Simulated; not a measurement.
Method: DFT PBE, scalar-relativistic, plane waves, PAW. All cells share a 420 eV cutoff and Γ-centred k meshes spaced at most about 0.3 Å⁻¹ (about 0.25 or finer for metals, 2π included). No spin polarisation.

These are static total energies at zero pressure.

Question: Which of these relaxed structures of Al₄Ni is the lowest in energy?
A.

```
CELL_PARAMETERS angstrom
3.65343 2.10931 3.39903
-3.65343 2.10931 3.39903
0.00000 -4.21862 3.39903
ATOMIC_POSITIONS crystal
Al 0.87162 0.62838 0.25000
Al 0.25000 0.87162 0.62838
Al 0.62838 0.25000 0.87162
Al 0.12838 0.37162 0.75000
Al 0.75000 0.12838 0.37162
Al 0.37162 0.75000 0.12838
Al 0.25000 0.25000 0.25000
Al 0.75000 0.75000 0.75000
Ni 0.00000 0.00000 0.00000
Ni 0.50000 0.50000 0.50000
```

B.

```
CELL_PARAMETERS angstrom
4.33628 0.00000 0.00000
-2.16814 3.75533 0.00000
0.00000 0.00000 5.39770
ATOMIC_POSITIONS crystal
Al 0.33333 0.66667 0.24811
Al 0.33333 0.66667 0.75189
Al 0.66667 0.33333 0.75189
Al 0.66667 0.33333 0.24811
Ni 0.00000 0.00000 0.50000
```

C.

```
CELL_PARAMETERS angstrom
2.82027 0.00000 0.00000
-1.41014 2.44243 0.00000
0.00000 0.00000 21.73797
ATOMIC_POSITIONS crystal
Al 0.33333 0.66667 0.67182
Al 0.33333 0.66667 0.89012
Al 0.33333 0.66667 0.10988
Al 0.33333 0.66667 0.32819
Al 0.33333 0.66667 0.50000
Al 0.66667 0.33333 0.77983
Al 0.66667 0.33333 0.00000
Al 0.66667 0.33333 0.22017
Ni 0.66667 0.33333 0.41329
Ni 0.66667 0.33333 0.58671
```

Answer: A. The next of these, C, lies 33 meV/atom higher. Forms: A R-3c; C P-6m2; B P6/mmm. Counting all near atoms (those within 1.25 times the shortest distance at each site; a plus sign parts nearer from farther groups; a slash parts the counts of unlike sites): A has Al 2+7/11, Ni 8; C has Al 12/3+9/6+6, Ni 6+6; B has Al 8, Ni 12. All come from invented guesses. The lowest form computed isn't among them: it has space group P4/nmm (No. 129), 15.8 Å³/atom and lies 52 meV/atom below the best shown.

A magnetic state wasn't ruled out in cells without spin, among them R-3c. Cells relaxed within their symmetry can be saddle points. Some types were kept out of the candidates beforehand, so the set may lack a known form.
